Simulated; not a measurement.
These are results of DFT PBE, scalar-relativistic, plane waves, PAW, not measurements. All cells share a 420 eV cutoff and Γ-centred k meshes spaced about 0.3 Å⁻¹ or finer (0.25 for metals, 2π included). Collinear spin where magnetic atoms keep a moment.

Relaxed structures of VMoN2, with energies over the first row. Coordination counts N atoms around Mo and V (those within 1.25 times the shortest such distance or 1.15 times the sum of covalent radii, 1.27 where that leaves under three).

```
#   form                  sites  V (Å³/atom)  coordination  ΔE (meV/atom)     moments
1  P-6m2      V 1a; Mo 1b; N 2h          9.4     V 6, Mo 6              0  no moments
2    R3m  V 3a; Mo 3a; N 3a, 3a          9.4     V 6, Mo 6             99  no moments
```

A further structure, relaxed alike (no moments):

```
V Mo N
1.0
     2.80947    0.00000    0.00000
    -1.40474    2.43307    0.00000
     0.00000    0.00000    5.48808
V Mo N
1 1 2
Direct
  0.00000 0.00000 0.00000
  0.00000 0.00000 0.50000
  0.66667 0.33333 0.76492
  0.33333 0.66667 0.23508
```

**Question.** Where does it fall in the ranking, and at what energy?

**Answer.** It falls between rows 1 and 2, 17 meV/atom above row 1, with space group P-3m1 (No. 164) and 9.4 Å³/atom. Counting N atoms around Mo and V, this cell and row 1 both have V 6, Mo 6. Around V lie 6 N at 2.07 Å, 2 Mo at 2.74 Å and 6 V at 2.81 Å; Mo is surrounded by 6 N at 2.18 Å, 2 V at 2.74 Å and 6 Mo at 2.81 Å; N has 3 V at 2.07 Å and 3 Mo at 2.18 Å.

For metals, differences of a few meV/atom aren't resolved. Trial moments fell under 0.15 μB along the way in P-6m2, P-3m1 and R3m; another start might hold them. With atoms moved at random, row 1 came back. Row 2 and the further cell had no clear such test and can be saddle points.

Wall time of the runs, where recorded: PBE cell relaxation (6 runs, 4 atoms), 18 to 87 s each on one thread; PBE phonon run, 4.3 min on 3 threads. They ran on Intel Xeon Platinum 8488C (Sapphire Rapids). Launch command of the longest: `dft run input.yaml --threads 3 --pin off --max-ram 7680MiB --backend cpu --events-out ev --progress --plain --runs-dir out`. The times give a sense of scale, and aren't a controlled comparison. The hosts were shared, so the times are rough. The program was a development build.
